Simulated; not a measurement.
# The 2H-WS2 monolayer between two gates

Wanted: Fermi level and gate voltage of the 2H-WS2 monolayer as it is charged.

Main program and level: unnamed code; plane-wave DFT, PBE-D3(BJ), built-in PAW (set soft_1); PAW set soft_1.

## 1. The structure

The cell holds 3 atoms: 2 S and 1 W. Cell: a = 3.180 Å, b = 3.180 Å, c = 37.976 Å, α = 90.0°, β = 90.0°, γ = 120.0°. Vacuum lies along c.

## 2. Relaxation

The starting cell is a guess, so the in-plane lattice and the atoms are relaxed first, with the slab cut off from its images along the normal.

input.yaml

```yaml
crystal:
  lattice:
    - [3.18, 0.0, 0.0]
    - [-1.59, 2.753960784, 0.0]
    - [0.0, 0.0, 37.9756202327]
  atoms:
    - { symbol: S, position: [0.3333333333, 0.6666666667, 0.4542387957] }
    - { symbol: W, position: [0.0, 0.0, 0.5] }
    - { symbol: S, position: [0.3333333333, 0.6666666667, 0.5457612043] }
  periodic: [true, true, false]
kpoints:
  mp_grid: { grid: [12, 12, 1] }
hamiltonian:
  xc: pbe
  dispersion: d3bj
  pseudopotentials: { kind: paw, paw: { folder: soft_1 } }
scf:
  occupations: { method: fermi_dirac, width: 0.05 }
  convergence: { dr2_threshold: 1.0e-09 }
relax:
  f_tol: 0.004
  max_steps: 90
  cell: {}
output:
  write_potential: true
  write_density: true
  volumetric_format: npy
```

Started as:

```sh
$ dft run input.yaml --threads 4 --pin off --max-ram 8192MiB --backend cpu --events-out ev --progress --plain --runs-dir out
```

Numbers of over 12 decimals in the logs are rounded to 6 here.

Output:

```text
Warning: relax.cell: scf.convergence.dr2_threshold = 1e-9 eV is looser than the 1.65205205769e-10 eV advised for a relaxation that steers and ends on the stress (1e-10 eV for each atom of the cell: 3, times the square of relax.cell.stress_2d_tol = 0.05 N/m over 13.5 Å (the atoms' height at the walk's start and 5 Å past either face), 3.710e-2 GPa, over a crystal's default 0.05). What an SCF threshold leaves in a stress goes as its square root, and in the free energy as the threshold itself, and one threshold admits the most on a small cell: [figures from the program's tests cut] Set scf.convergence.dr2_threshold to 1.65205205769e-10 eV or tighter. [rest of the remark cut]
Engine: dft, aarch64-unknown-linux-gnu
Pseudopotentials: kind: paw
Pseudopotential: S, paw, valence charge 6, recommended cutoff 420 eV (normal), soft_1/S.paw
Pseudopotential: W, paw, valence charge 14, recommended cutoff 420 eV (normal), soft_1/W.paw
Functional definition: PBE
  parameter kappa = 0.804
  parameter beta = 0.066725
  exchange = pbe_x(kappa = kappa, mu = beta*pi^2/3)
  correlation = pbe_c(beta = beta)
Crystal: 3 atoms, lattice volume = 332.575 Å³
Basis set: ecut = 420 eV, 6523 PW (Γ), exchange–correlation on 48×48×512 points (8 copies of the dense FFT grid, shifted against one another)
Bands: 17, of which v1, the nominal top of the filled ones, is band 13 counted from 1 (12 counted from 0)
Symmetry: 12 space group operations
Space group: P-6m2 (ITA 187), of the structure as read, at distance tolerance 6.9e-5 Å
k-points: 19 of 144 (time reversal used)
Non-local potential: S, projectors of the file, l = 0: 2, l = 1: 2, l = 2: 1
Non-local potential: W, projectors of the file, l = 0: 3, l = 1: 2, l = 2: 2, l = 3: 1
PAW form: soft (Blöchl's): semilocal exchange-correlation on the pseudo side does not see the compensation charge
PAW one-centre angular grid: S, 110 points (default); XC on 64 Gauss nodes
PAW one-centre angular grid: W, 590 points (default); XC on 64 Gauss nodes
Initial density: superposition of atomic densities (neutral atoms: chi_scale 0, normalization atom)
Initial wavefunctions: pseudopotential atomic-orbital guess
Functional: x = pbe(κ = 0.804, μ = 0.219515), c = pbe(β = 0.066725)
SCF iter   1: F=—  HF=-12193.397415 eV  |F-HF|=—  |Δ(HF+E_count)|=         —  Δρ=1.92e-2  dr2=1.57e0  ethr=3.10e-3  ⟨swp⟩=18.8  Hψ=3683  notcnv=0
preconditioner: auto → Resta (q_TF=auto, 1.784 Å⁻¹)  ε∞=2.1  [insulator: Δε(μ)=1.439 eV  Ē_g=8.381 eV  σ=0.050 eV  W_gap=1.00  n_scr=20 (ndim 8)  ℏωp=8.6 eV  f_vac=0.797  D(μ)=0.00/eV (n_scr^D=0)  ε∞_Penn≈2.1  vacuum switching on, ρ_ref=5.1e-3 e/Å³]
SCF iter   2: F=—  HF=-12193.110570 eV  |F-HF|=—  |Δ(HF+E_count)|=   2.87e-1  Δρ=1.01e-2  dr2=1.11e0  ethr=3.10e-3  ⟨swp⟩=4.5  Hψ=1011  notcnv=0
SCF iter   3: F=—  HF=-12193.019555 eV  |F-HF|=—  |Δ(HF+E_count)|=   9.10e-2  Δρ=7.77e-3  dr2=4.04e-1  ethr=3.10e-3  ⟨swp⟩=3.7  Hψ=702  notcnv=0
SCF iter   4: F=—  HF=-12192.972917 eV  |F-HF|=—  |Δ(HF+E_count)|=   4.66e-2  Δρ=3.89e-3  dr2=8.29e-2  ethr=1.55e-3  ⟨swp⟩=2.1  Hψ=593  notcnv=0
SCF iter   5: F=—  HF=-12192.963085 eV  |F-HF|=—  |Δ(HF+E_count)|=   9.83e-3  Δρ=5.65e-4  dr2=9.13e-4  ethr=3.19e-4  ⟨swp⟩=3.3  Hψ=654  notcnv=0
SCF iter   6: F=—  HF=-12192.963594 eV  |F-HF|=—  |Δ(HF+E_count)|=   5.09e-4  Δρ=2.18e-4  dr2=8.92e-5  ethr=3.51e-6  ⟨swp⟩=3.9  Hψ=784  notcnv=0
SCF iter   7: F=—  HF=-12192.963600 eV  |F-HF|=—  |Δ(HF+E_count)|=   6.45e-6  Δρ=1.63e-4  dr2=8.07e-5  ethr=3.43e-7  ⟨swp⟩=3.2  Hψ=732  notcnv=0
SCF iter   8: F=—  HF=-12192.963581 eV  |F-HF|=—  |Δ(HF+E_count)|=   1.96e-5  Δρ=9.87e-5  dr2=3.03e-5  ethr=3.10e-7  ⟨swp⟩=1.8  Hψ=475  notcnv=0
SCF iter   9: F=—  HF=-12192.963566 eV  |F-HF|=—  |Δ(HF+E_count)|=   1.50e-5  Δρ=1.63e-5  dr2=9.05e-7  ethr=1.17e-7  ⟨swp⟩=2.9  Hψ=649  notcnv=0
SCF iter  10: F=—  HF=-12192.963567 eV  |F-HF|=—  |Δ(HF+E_count)|=   1.61e-6  Δρ=1.17e-5  dr2=4.58e-7  ethr=3.48e-9  ⟨swp⟩=3.1  Hψ=580  notcnv=0
SCF iter  11: F=—  HF=-12192.963567 eV  |F-HF|=—  |Δ(HF+E_count)|=   1.40e-7  Δρ=6.93e-7  dr2=2.17e-9  ethr=1.76e-9  ⟨swp⟩=2.3  Hψ=578  notcnv=0
SCF iter  12: F=-12192.963567 eV  HF=-12192.963567 eV  |F-HF|=1.64e-11  |Δ(HF+E_count)|=   3.64e-9  Δρ=3.78e-7  dr2=6.54e-10  ethr=3.85e-12  ⟨swp⟩=15.4  Hψ=3439  notcnv=0
SCF 1 converged in 12 iterations: F = -12192.963567 eV  dr2 = 6.54e-10
  greatest PAW one-centre occupation: 0.999 electrons in one spin orbital (limit 2), on the W atom at site 1 (counted from 0), in its partial waves of l = 0
relax step   1: F+E_penalty+E_count = -12192.96356704 eV  Δ(F+E_penalty+E_count) = +0.000e0 eV  max|allowed force component| = 2.673e0 eV/Å  Δτ_max = 0.0000 Å  P = -6.282 N/m  Ω = 332.575 Å³  fix = [c, alpha, beta]  reactions: c -0.000 N/m  (12 SCF iters, accepted)
Crystal: 3 atoms, lattice volume = 330.750 Å³
Basis set: ecut = 420 eV, 6451 PW (Γ), exchange–correlation on 48×48×512 points (8 copies of the dense FFT grid, shifted against one another)
Initial density: handed on by an earlier stage of this run
Initial wavefunctions: those handed on with the density
iter 1 solved again at ethr=9.92e-4 eV; its pass at ethr=3.10e-3 eV (dr2=2.58e-1 eV) is discarded
SCF iter   1: F=—  HF=-12193.488559 eV  |F-HF|=—  |Δ(HF+E_count)|=         —  Δρ=6.93e-3  dr2=2.60e-1  ethr=9.92e-4  ⟨swp⟩=1.6  Hψ=3751  notcnv=0
preconditioner: auto → Resta (q_TF=auto, 1.786 Å⁻¹)  ε∞=2.0  [insulator: Δε(μ)=1.634 eV  Ē_g=8.784 eV  σ=0.050 eV  W_gap=1.00  n_scr=20 (ndim 8)  ℏωp=8.7 eV  f_vac=0.815  D(μ)=0.00/eV (n_scr^D=0)  ε∞_Penn≈2.0  vacuum switching on, ρ_ref=5.6e-3 e/Å³]
SCF iter   2: F=—  HF=-12193.465843 eV  |F-HF|=—  |Δ(HF+E_count)|=   2.27e-2  Δρ=4.31e-3  dr2=1.64e-1  ethr=9.92e-4  ⟨swp⟩=4.4  Hψ=797  notcnv=0
SCF iter   3: F=—  HF=-12193.438680 eV  |F-HF|=—  |Δ(HF+E_count)|=   2.72e-2  Δρ=2.10e-3  dr2=1.17e-2  ethr=6.32e-4  ⟨swp⟩=3.7  Hψ=724  notcnv=0
SCF iter   4: F=—  HF=-12193.437258 eV  |F-HF|=—  |Δ(HF+E_count)|=   1.42e-3  Δρ=5.09e-4  dr2=1.21e-3  ethr=4.49e-5  ⟨swp⟩=3.7  Hψ=699  notcnv=0
SCF iter   5: F=—  HF=-12193.437177 eV  |F-HF|=—  |Δ(HF+E_count)|=   8.12e-5  Δρ=1.69e-4  dr2=1.60e-4  ethr=4.66e-6  ⟨swp⟩=3.4  Hψ=646  notcnv=0
SCF iter   6: F=—  HF=-12193.437154 eV  |F-HF|=—  |Δ(HF+E_count)|=   2.27e-5  Δρ=4.55e-5  dr2=1.59e-5  ethr=6.15e-7  ⟨swp⟩=3.2  Hψ=654  notcnv=0
SCF iter   7: F=—  HF=-12193.437116 eV  |F-HF|=—  |Δ(HF+E_count)|=   3.87e-5  Δρ=1.33e-5  dr2=9.83e-7  ethr=6.11e-8  ⟨swp⟩=2.6  Hψ=596  notcnv=0
SCF iter   8: F=—  HF=-12193.437110 eV  |F-HF|=—  |Δ(HF+E_count)|=   5.89e-6  Δρ=3.67e-6  dr2=1.14e-7  ethr=3.78e-9  ⟨swp⟩=3.6  Hψ=766  notcnv=0
SCF iter   9: F=—  HF=-12193.437110 eV  |F-HF|=—  |Δ(HF+E_count)|=   1.70e-8  Δρ=7.99e-7  dr2=4.70e-9  ethr=4.40e-10  ⟨swp⟩=3.2  Hψ=554  notcnv=0
SCF iter  10: F=-12193.437110 eV  HF=-12193.437110 eV  |F-HF|=2.29e-10  |Δ(HF+E_count)|=  5.26e-10  Δρ=2.00e-7  dr2=2.52e-10  ethr=3.85e-12  ⟨swp⟩=14.3  Hψ=2943  notcnv=0
SCF 2 converged in 10 iterations: F = -12193.437110 eV  dr2 = 2.52e-10
relax step   2: F+E_penalty+E_count = -12193.43710961 eV  Δ(F+E_penalty+E_count) = -4.735e-1 eV  max|allowed force component| = 5.981e-1 eV/Å  Δτ_max = 0.1949 Å  P = +0.580 N/m  Ω = 330.750 Å³  energy of the carried Pulay correction = +7.319e-5 eV  fix = [c, alpha, beta]  reactions: c +0.000 N/m  (10 SCF iters, accepted)
Crystal: 3 atoms, lattice volume = 328.371 Å³
Basis set: ecut = 420 eV, 6343 PW (Γ), exchange–correlation on 48×48×512 points (8 copies of the dense FFT grid, shifted against one another)
iter 1 solved again at ethr=2.85e-5 eV; its pass at ethr=3.10e-3 eV (dr2=7.41e-3 eV) is discarded
SCF iter   1: F=—  HF=-12193.456311 eV  |F-HF|=—  |Δ(HF+E_count)|=         —  Δρ=1.37e-3  dr2=6.72e-3  ethr=2.85e-5  ⟨swp⟩=3.2  Hψ=3564  notcnv=0
preconditioner: auto → Resta (q_TF=auto, 1.788 Å⁻¹)  ε∞=2.0  [insulator: Δε(μ)=1.955 eV  Ē_g=8.761 eV  σ=0.050 eV  W_gap=1.00  n_scr=20 (ndim 8)  ℏωp=8.7 eV  f_vac=0.810  D(μ)=0.00/eV (n_scr^D=0)  ε∞_Penn≈2.0  vacuum switching on, ρ_ref=5.6e-3 e/Å³]
SCF iter   2: F=—  HF=-12193.455440 eV  |F-HF|=—  |Δ(HF+E_count)|=   8.71e-4  Δρ=7.03e-4  dr2=3.81e-3  ethr=2.59e-5  ⟨swp⟩=2.6  Hψ=555  notcnv=0
SCF iter   3: F=—  HF=-12193.454915 eV  |F-HF|=—  |Δ(HF+E_count)|=   5.25e-4  Δρ=4.66e-4  dr2=8.70e-4  ethr=1.47e-5  ⟨swp⟩=3.1  Hψ=553  notcnv=0
SCF iter   4: F=—  HF=-12193.454805 eV  |F-HF|=—  |Δ(HF+E_count)|=   1.10e-4  Δρ=2.24e-4  dr2=2.04e-4  ethr=3.35e-6  ⟨swp⟩=1.9  Hψ=450  notcnv=0
SCF iter   5: F=—  HF=-12193.454780 eV  |F-HF|=—  |Δ(HF+E_count)|=   2.56e-5  Δρ=3.98e-5  dr2=3.69e-6  ethr=7.84e-7  ⟨swp⟩=3.3  Hψ=584  notcnv=0
SCF iter   6: F=—  HF=-12193.454747 eV  |F-HF|=—  |Δ(HF+E_count)|=   3.23e-5  Δρ=1.18e-5  dr2=7.60e-7  ethr=1.42e-8  ⟨swp⟩=3.3  Hψ=761  notcnv=0
SCF iter   7: F=—  HF=-12193.454749 eV  |F-HF|=—  |Δ(HF+E_count)|=   1.36e-6  Δρ=1.92e-6  dr2=1.42e-8  ethr=2.92e-9  ⟨swp⟩=3.1  Hψ=619  notcnv=0
SCF iter   8: F=-12193.454749 eV  HF=-12193.454749 eV  |F-HF|=1.53e-10  |Δ(HF+E_count)|=   3.78e-9  Δρ=3.47e-7  dr2=6.05e-10  ethr=3.85e-12  ⟨swp⟩=12.5  Hψ=3330  notcnv=0
SCF 3 converged in 8 iterations: F = -12193.454749 eV  dr2 = 6.05e-10
relax step   3: F+E_penalty+E_count = -12193.45474883 eV  Δ(F+E_penalty+E_count) = -1.764e-2 eV  max|allowed force component| = 1.368e-1 eV/Å  Δτ_max = 0.0400 Å  P = -0.305 N/m  Ω = 328.371 Å³  energy of the carried Pulay correction = +1.692e-4 eV  fix = [c, alpha, beta]  reactions: c -0.000 N/m  (8 SCF iters, accepted)
[...]
relax step   4: F+E_penalty+E_count = -12193.45570410 eV  Δ(F+E_penalty+E_count) = -9.553e-4 eV  max|allowed force component| = 4.625e-3 eV/Å  Δτ_max = 0.0066 Å  P = -0.005 N/m  Ω = 328.283 Å³  energy of the carried Pulay correction = +1.728e-4 eV  fix = [c, alpha, beta]  reactions: c -0.000 N/m  (7 SCF iters, accepted)
[...]
relax step   5: F+E_penalty+E_count = -12193.45570448 eV  Δ(F+E_penalty+E_count) = -3.750e-7 eV  max|allowed force component| = 4.087e-5 eV/Å  Δτ_max = 0.0003 Å  P = -0.000 N/m  Ω = 328.302 Å³  energy of the carried Pulay correction = +1.720e-4 eV  fix = [c, alpha, beta]  reactions: c -0.000 N/m  (5 SCF iters, accepted)
Initial wavefunctions: pseudopotential atomic-orbital guess (no wavefunctions were taken with the density)
iter 1 solved again at ethr=5.51e-7 eV; its pass at ethr=3.10e-3 eV (dr2=1.43e-4 eV) is discarded
SCF iter   1: F=—  HF=-12193.455560 eV  |F-HF|=—  |Δ(HF+E_count)|=         —  Δρ=8.76e-6  dr2=4.94e-8  ethr=5.51e-7  ⟨swp⟩=6.3  Hψ=5372  notcnv=0
eigensolver tolerance schedule: the retry pair's looser diagonalisation over-reported the residual by 2897.29 of it (diagonalisation noise at 1.06 of the residual, at the tolerance the schedule requests for it); recorded, not acted on — ethr = c·dr2/N_el stays at c = 1.0e-1
SCF iter   2: F=—  HF=-12193.455513 eV  |F-HF|=—  |Δ(HF+E_count)|=   4.66e-5  Δρ=4.54e-6  dr2=3.89e-8  ethr=1.90e-10  ⟨swp⟩=5.6  Hψ=1206  notcnv=0
SCF iter   3: F=—  HF=-12193.455513 eV  |F-HF|=—  |Δ(HF+E_count)|=   6.63e-9  Δρ=2.74e-6  dr2=1.56e-8  ethr=1.50e-10  ⟨swp⟩=3.1  Hψ=556  notcnv=0
SCF iter   4: F=-12193.455513 eV  HF=-12193.455513 eV  |F-HF|=1.13e-9  |Δ(HF+E_count)|=   2.30e-9  Δρ=7.92e-7  dr2=3.60e-10  ethr=3.85e-12  ⟨swp⟩=16.4  Hψ=3640  notcnv=0
SCF 6 converged in 4 iterations: F = -12193.455513 eV  dr2 = 3.60e-10
relax step   6: F+E_penalty+E_count = -12193.45551312 eV  Δ(F+E_penalty+E_count) = +1.914e-4 eV  max|allowed force component| = 1.422e-4 eV/Å  Δτ_max = 0.0000 Å  P = +0.003 N/m  Ω = 328.302 Å³  fix = [c, alpha, beta]  reactions: c +0.000 N/m  stress off target by 3.42e-3 N/m on what of the cell is left free  SCF on the basis re-selected at this cell (its energy is not comparable with the rows above)  (4 SCF iters)
basis re-selected at this cell: Δ(F+E_penalty+E_count) = +1.914e-4 eV, ΔP = +0.004 N/m vs the last step (what re-selecting the basis moved, of the pressure what is left beyond the Pulay correction that the steps carried, after the strain that the cell walked since its last selection, with what the two solves' SCF thresholds leave and, on support functions, any second-order correction that the steps lacked; it is no m [...]
WARN: The output density's exchange-correlation potential varies sharply where the density is thin. Do not read a vacuum level from v_tot or v_xc, or from such a field of the output density. On a cell that repeats whose density bears no net charge and no dipole along the vacuum's axis use v_es (v_loc + v_h of the components); under efield.dipole_correction with no amplitude use v_es + v_field, which holds any externa [...]
SCF converged after 4 iterations
Free energy (F): -12193.455513 eV
Harris-Foulkes:  -12193.455513 eV  (|F-HF|=1.13e-9)
Internal energy: -12193.455513 eV  (E = F + TS)
E sigma→0 (E₀):  -12193.455513 eV
Fermi energy:    -4.735586 eV
--- Per-component energies (eV) ---
  E_band       = -622.089155
  E_kinetic    = 634.173863
  E_local      = -58527.872182  (includes V_loc(G=0)·N_el)
  E_nonlocal   = 43.789102
  E_hartree    = 28903.195699
  E_xc         = -445.882739
  E_vxc        = -397.325027  (∫ρ·V_xc dr)
  E_paw        = -9794.688261  (= ΣΔE_a)
  E_vpaw       = -181.247359  (= ΣTr[D̂ρ^β])
  E_aug_tail   = 0.000155  (compensation charges beyond the density's cutoff)
  E_ewald      = 26994.758406
  E_disp       = -0.929556  (pairwise vdW)
  E_smearing   = -0.000000  (= −TS)
  E_closure    = 0.000000  (closes the sum)
  Σ components = -12193.455513   (vs F -12193.455513, Δ=0.00e0)
--- Forces (eV/Å), atoms counted from 1 ---
  atom   1  S     -0.00000000    -0.00000000    -0.00014217
  atom   2  W      0.00000000     0.00000000     0.00000000
  atom   3  S      0.00000000    -0.00000000     0.00014217
  max |Σ_I F_I| component: 2.78e-17 eV/Å
--- 2D stress c σ (N/m, compression-positive) ---
        0.003424       0.000000       0.000000
        0.000000       0.003424       0.000000
        0.000000       0.000000       0.000000
  P = ½ c Tr σ = 0.0034 N/m
--- Band table (eV; the first three rows and the last of 19) ---
  k-point 0: bands = [... 9 lower, -7.8798, -7.2530, -7.2530, -5.8176, -2.7454, -2.7454, -2.6138, -2.6138]
  k-point 1: bands = [... 9 lower, -8.2498, -7.4378, -7.0917, -5.8667, -2.9109, -2.8478, -2.7179, -2.5291]
  k-point 2: bands = [... 9 lower, -8.0676, -7.8678, -7.1092, -6.1090, -3.3424, -2.9408, -2.8361, -2.0356]
  k-point 18: bands = [... 9 lower, -9.5818, -8.9741, -8.1156, -5.6852, -3.7647, -2.3912, -1.6121, -0.0436]
--- Relaxed structure (5 steps of the walk, 5 accepted, 1 SCFs on fresh bases) ---
  F+E_penalty+E_count = -12193.45551312 eV   max|allowed force component| = 1.422e-4 eV/Å   (the final SCF, on the basis selected at the relaxed cell)
  cell:  # Å, volume = 328.3021 Å³
    - [3.159505, 7.584633181942241e-19, 0]
    - [-1.579753, 2.736212, 0]
    - [0, 0, 37.9756202327]
  atoms:
    - { symbol: S, position: [0.333333, 0.666667, 0.458498] }
    - { symbol: W, position: [0, -2.8783559898885975e-17, 0.5] }
    - { symbol: S, position: [0.333333, 0.666667, 0.541502] }
```

The job ended after 19 s (4 threads of Arm Neoverse V1, shared host; peak memory 0.58 GiB).

The steps of the relaxation:

```
step  energy less that of the first step (eV)  largest force component (eV/Å)  volume (Å³)
   1                                   0.0000                          2.6730       332.58
   2                                  -0.4735                          0.5981       330.75
   3                                  -0.4912                          0.1368       328.37
   4                                  -0.4921                          0.0046       328.28
   5                                  -0.4921                          0.0000       328.30
  6*                                  -0.4919                          0.0001       328.30
```

Relaxation steps marked * repeat the geometry before them on a plane-wave basis chosen anew for their cell, so energy and pressure can jump there.

Forces are held to the 12 operations that the run works with; a distortion that breaks them can't arise in this run.

```
cell as run  before  after  change
      a (Å)   3.180  3.160  -0.6 %
      b (Å)   3.180  3.160  -0.6 %
```

The atoms that moved most (Å, along periodic axes as changes of fractional coordinates times the final cell, across vacuum about the mean position):

```
atom     dx     dy      dz  length
  S3  0.000  0.000  -0.162   0.162
  S1  0.000  0.000   0.162   0.162
```

The relaxed structure:

```cif
data_structure
_symmetry_space_group_name_H-M 'P 1'
_symmetry_Int_Tables_number 1
_cell_length_a 3.1595
_cell_length_b 3.1595
_cell_length_c 37.9756
_cell_angle_alpha 90.000
_cell_angle_beta 90.000
_cell_angle_gamma 120.000
_cell_volume 328.30
loop_
_atom_site_label
_atom_site_type_symbol
_atom_site_fract_x
_atom_site_fract_y
_atom_site_fract_z
_atom_site_occupancy
S1 S 0.33333 0.66667 0.45850 1
W2 W 0.00000 0.00000 0.50000 1
S3 S 0.33333 0.66667 0.54150 1
```

This step gave:

| Item | Value |
| --- | --- |
| gap on the k-mesh | 1.920 eV |

The lattice constant a goes from 3.180 to 3.160 Å.

[end of part 1 of 4]

[Logs are printed without paths, hosts, clocks, repeated set-up lines and the standing remarks that a program may print on its own settings, such as how far it seeks lower states.]

[Hosts, paths, dates, database ids (printed as entryN), source tags and the programs' standing remarks are cut or masked in the printed files.]

[Maps of the electrostatic potential energy from the program leave out the sawtooth potential of an applied field or a dipole correction, so their vacuum need not be flat; planar profiles and work functions include it.]
